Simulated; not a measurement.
**AlGaN2: a single-point run**

Aim: a sound single-point run of AlGaN2. The structure is shown as the input types it. The cell is built on a prototype (ordering on zincblende) and needn't be the phase found in nature.

Program: an electronic-structure code. Level of theory: density functional or hybrid calculation with the settings of its input, plane waves (as first typed). These are calculated values, not measurements.

4 further runs of the same task are left out: 3 for a known fault of the program, 1 that didn't finish.

## 1. The starting structure

The structure is tetragonal, space group P-4m2 (No. 115). Conventional cell: a = 3.138 Å, b = 3.138 Å, c = 4.423 Å, α = 90.00°, β = 90.00°, γ = 90.00°. Al (site symmetry -4m2) has 4 N at 1.89 Å as nearest neighbours. Around N (site symmetry 2mm) lie 2 Al at 1.89 Å and 2 Ga at 1.95 Å. Ga (site symmetry -4m2) has 4 N at 1.95 Å as nearest neighbours.

Structure file:

```
Al N Ga
1.0
     3.13847    0.00000    0.00000
     0.00000    3.13847    0.00000
     0.00000    0.00000    4.42272
Al N Ga
1 2 1
Direct
  0.00000 0.00000 0.00000
  0.00000 0.50000 0.23909
  0.50000 0.00000 0.76091
  0.50000 0.50000 0.50000
```

## 2. The calculation

Input file input.yaml:

```yaml
crystal:
  lattice:
    - [3.1384692123, 0.0, 0.0]
    - [0.0, 3.1384692123, 0.0]
    - [0.0, 0.0, 4.4227207168]
  atoms:
    - { symbol: Al, position: [0.0, 0.0, 0.0] }
    - { symbol: "N", position: [0.0, 0.5, 0.2390927583] }
    - { symbol: Ga, position: [0.5, 0.5, 0.5] }
    - { symbol: "N", position: [0.5, 0.0, 0.7609072417] }
kpoints:
  mp_grid: { grid: [6, 6, 4] }
hamiltonian:
  xc: pbe
scf:
  occupations: { method: fixed }
  n_extra_bands: 5
  max_iter: 62
output:
  forces: true
  stress: true
  eigenvalues: true
basis:
  ecutwfc: 120
```

Run with:

```
dft run input.yaml --threads 4 --pin off --max-ram 3686MiB --backend cpu --events-out ev --progress --plain --runs-dir out
```

What happens when this is run?

The run converged and reported no error, with warnings (cutoff below recommended, unresolved pair at count). It gives a pressure of -43 GPa, which is large.

In the input, basis.ecutwfc is 120. The basis cutoff is far too low: the plane waves can't represent the orbitals near the cores. The potentials' recommended cutoff is 420 eV.

The test: delete basis.ecutwfc (the default then holds).

Cost: of two timed runs behind this (inputs of 4 atoms), the shorter took 0.32 s of wall time and the longer 0.49 s, on 4 threads (processor not recorded). Among them: PBE single point, 0.49 s. The program was a development build.
